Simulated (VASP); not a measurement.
# CeO (R-3m) in VASP: notebook, part 2 of 2

VASP 6.6.1.

## 3. Single point, LDA, collinear spin, zero start

This run uses another cell than the first one: it holds 2 atoms, not 4.

Contents of INCAR:

```
ALGO = Normal
EDIFF = 1E-6
ENCUT = 520
GGA = CA
ISIF = 2
ISMEAR = 0
ISPIN = 2
LASPH = True
LCHARG = True
LELF = True
LMAXMIX = 6
LORBIT = 11
LREAL = False
LVHAR = True
LWAVE = False
MAGMOM = 0 0
NBANDS = 20
NELM = 150
PREC = Accurate
SIGMA = 0.05
```

Contents of KPOINTS:

```
k-points
0
Gamma
  9 9 9
```

Contents of POSCAR:

```
CeO
1.0
    1.2318552300      0.7112119500      3.9303922000
   -1.2318552300      0.7112119500      3.9303922000
    0.0000000000     -1.4224239000      3.9303922000
Ce O
1 1
Direct
    0.5000000000      0.5000000000      0.5000000000
    0.0000000000      0.0000000000      0.0000000000
```

Potentials or basis: VASP PAW LDA potentials, release 64 (Ce, O).

Run with:

```
$ cat potpaw_LDA.64/Ce/POTCAR potpaw_LDA.64/O/POTCAR > POTCAR
$ mpirun -np 1 vasp_std > vasp.out
```

Run time: 3 min. Hardware: 1 thread of Intel Xeon Platinum 8488C (Sapphire Rapids), shared host; peak memory 0.22 GiB.

Results (log left out):

```
Free energy                                           : -12.4607 eV
Pressure                                              : 110.9 GPa
Band gap on the k mesh                                : none (metal or under the smearing width)
Net moment                                            : 0.00 μB per cell
Valence electrons inside the program's atomic spheres : Ce 11.64; O 4.97
```

Stress tensor (GPa, compression positive):
```
192.35   0.00   0.00
  0.00 192.35   0.00
  0.00   0.00 -52.12
```

Levels at points of the mesh, in eV from the Fermi level:
Spin up:
| k point | band 6 | band 7 | band 8 | band 9 | band 10 | band 11 | band 12 | band 13 |
| --- | --- | --- | --- | --- | --- | --- | --- | --- |
| (0.00, 0.00, 0.00) | -2.70 | -1.15 | -0.75 | -0.75 | 0.44 | 1.54 | 1.54 | 1.98 |
Spin down:
```
           k point  band 5  band 6  band 7  band 8  band 9  band 10  band 11  band 12  band 13  band 14
(0.00, 0.00, 0.00)  -10.10   -2.70   -1.15   -0.75   -0.75     0.44     1.54     1.54     1.98     2.59
```

Caveat: the magnetic or orbital state may not be the lowest; the pressure on the cell as given is tens of GPa; spin-orbit coupling is left out, which moves the levels of the heavy elements; without U or exact exchange the f levels are misplaced, which can close gaps and shift moments and volumes. With open d or f shells a metallic result of LDA can be an artefact of self-interaction; +U or a hybrid may open a gap.

## 4. Single point, LDA, collinear spin, random start

This run uses another cell than the first one: it holds 2 atoms, not 4.

Changes to INCAR since step 3:

```diff
@@ -15,5 +15,4 @@
 LWAVE = False
-MAGMOM = 0 0
-NBANDS = 20
-NELM = 150
+MAGMOM = 0.86 0
+NELM = 120
 PREC = Accurate
```

KPOINTS is that of step 3.

POSCAR is that of step 3.

Potentials or basis: VASP PAW LDA potentials, release 64 (Ce, O).

Run with:

```
$ cat potpaw_LDA.64/Ce/POTCAR potpaw_LDA.64/O/POTCAR > POTCAR
$ mpirun -np 1 vasp_std > vasp.out
```

OUTCAR:

```text
EDIFF = 1E-6
   ENCUT = 520
   GGA = CA
   ISIF = 2
   ISMEAR = 0
   ISPIN = 2
   LASPH = True
   LORBIT = 11
   LREAL = False
   NELM = 120
   PREC = Accurate

 ion  position               nearest neighbor table
   1  0.500  0.500  0.500-   2 2.43   2 2.43   2 2.43   2 2.43   2 2.43   2 2.43
   2  0.000  0.000  0.000-   1 2.43   1 2.43   1 2.43   1 2.43   1 2.43   1 2.43

  LATTYP: Found a trigonal (rhomboedric) cell.
 ALAT       =     4.1798651403
 COS(alpha) =     0.8262900079

[... 989 lines left out ...]

 VOLUME and BASIS-vectors are now :
 -----------------------------------------------------------------------------
  energy-cutoff  :      520.00
  volume of cell :       20.66
      direct lattice vectors                 reciprocal lattice vectors
     1.231855230  0.711211950  3.930392200     0.405891851  0.234341769  0.084809178
    -1.231855230  0.711211950  3.930392200    -0.405891851  0.234341769  0.084809178
     0.000000000 -1.422423900  3.930392200     0.000000000 -0.468683538  0.084809178

 POSITION                                       TOTAL-FORCE (eV/Angst)
 -----------------------------------------------------------------------------------
      0.00000      0.00000      5.89559        -0.000000      0.000000      0.000000
      0.00000      0.00000      0.00000         0.000000     -0.000000     -0.000000
 -----------------------------------------------------------------------------------
    total drift:                               -0.000000     -0.000000      0.000000

  FREE ENERGIE OF THE ION-ELECTRON SYSTEM (eV)
  ---------------------------------------------------
  free  energy   TOTEN  =       -12.4607322911 eV

  energy  without entropy=      -12.4569193784  energy(sigma->0) =      -12.45882583

 total charge

# of ion       s       p       d       f       tot
--------------------------------------------------
    1        2.091   5.682   2.112   1.751  11.637
    2        1.576   3.399   0.000   0.000   4.975
--------------------------------------------------
tot          3.667   9.081   2.112   1.751  16.612

 magnetization (x)

# of ion       s       p       d       f       tot
--------------------------------------------------
    1       -0.000   0.000  -0.000  -0.000  -0.000
    2       -0.000   0.000   0.000   0.000   0.000
--------------------------------------------------
tot         -0.000   0.000  -0.000  -0.000  -0.000
```

Run time: 2.4 min. Hardware: 1 thread of Intel Xeon Platinum 8488C (Sapphire Rapids), shared host; peak memory 0.21 GiB.

What came out:

| Quantity | Value |
| --- | --- |
| Free energy | -12.4607 eV |
| Pressure | 110.8 GPa |
| Band gap on the k mesh | none (metal or under the smearing width) |
| Net moment | 0.00 μB per cell |
| Valence electrons inside the program's atomic spheres | Ce 11.64; O 4.97 |

Caveat: the magnetic or orbital state may not be the lowest; the pressure on the cell as given is tens of GPa; spin-orbit coupling is left out, which moves the levels of the heavy elements; without U or exact exchange the f levels are misplaced, which can close gaps and shift moments and volumes.

## 5. The runs side by side

| spin | k mesh | supercell matrix | gap on the mesh (eV) | pressure (GPa) | moment (μB) |
| --- | --- | --- | --- | --- | --- |
| collinear, antiferromagnetic start | 5 × 8 × 9 | [1, 1, 0, -1, 1, 0, 0, 0, 1] | none | 112.2 | 0.00 |
| collinear, zero start | 9 × 9 × 9 | - | none | 110.9 | 0.00 |
| collinear, random start | 9 × 9 × 9 | - | none | 110.8 | 0.00 |

Alike in all rows: task single point; level LDA; potentials or basis VASP PAW LDA potentials, release 64 (Ce, O); cell as given; cutoff (eV) 520; smearing gaussian 0.05 eV.

Every run on the cell as given and a fine mesh finds a metal.

Caveats: the magnetic or orbital state may not be the lowest; the pressure on the cell as given is tens of GPa; spin-orbit coupling is left out, which moves the levels of the heavy elements; without U or exact exchange the f levels are misplaced, which can close gaps and shift moments and volumes.

Absolute energies hang on the potentials; compare differences alone.
